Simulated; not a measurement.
# Two states of GdB₆

```
Gd B
1.0
     4.15320    0.00000    0.00000
     0.00000    4.15320    0.00000
     0.00000    0.00000    4.15320
Gd B
1 6
Direct
  0.00000 0.00000 0.00000
  0.50000 0.50000 0.20210
  0.50000 0.50000 0.79790
  0.20210 0.50000 0.50000
  0.79790 0.50000 0.50000
  0.50000 0.20210 0.50000
  0.50000 0.79790 0.50000
```

Level: PBE, with U = 4.45 eV and J = 0.71 eV on Gd f (all-electron-ortho-atomic projectors); 420 eV; 6×6×6 Γ-centred mesh; fermi-dirac occupations (width 0.1 eV); the program, fixed geometry.

State A: Gd1 up (collinear spin). State B: no moments (no spin polarisation).

Compare the two self-consistent states.

State A is lower by 927.9 meV an atom at zero smearing; in free energy at this smearing B lies +927.0 meV an atom from A.

| state | free energy (meV/atom) | largest moment in a small sphere (μB) | net moment (μB/cell) | gap on mesh (eV) | pressure (GPa) | largest force (eV/Å) |
| --- | --- | --- | --- | --- | --- | --- |
| A | 0.0 | 6.98 | 7.02 | metal | -4.5 | 0.67 |
| B | 927.0 | 0.00 | 0.00 | 0.21 | 0.7 | 0.20 |

Origin: a known structure type with other elements, at an estimated volume, so it need not be a known compound. Caveats: open f shell without moments; the gap is not wide against the smearing.

Of two timed runs behind this (inputs of 7 atoms), the shorter took 49 s of wall time and the longer 2.2 min, on one thread (processor not recorded). The program was a development build.
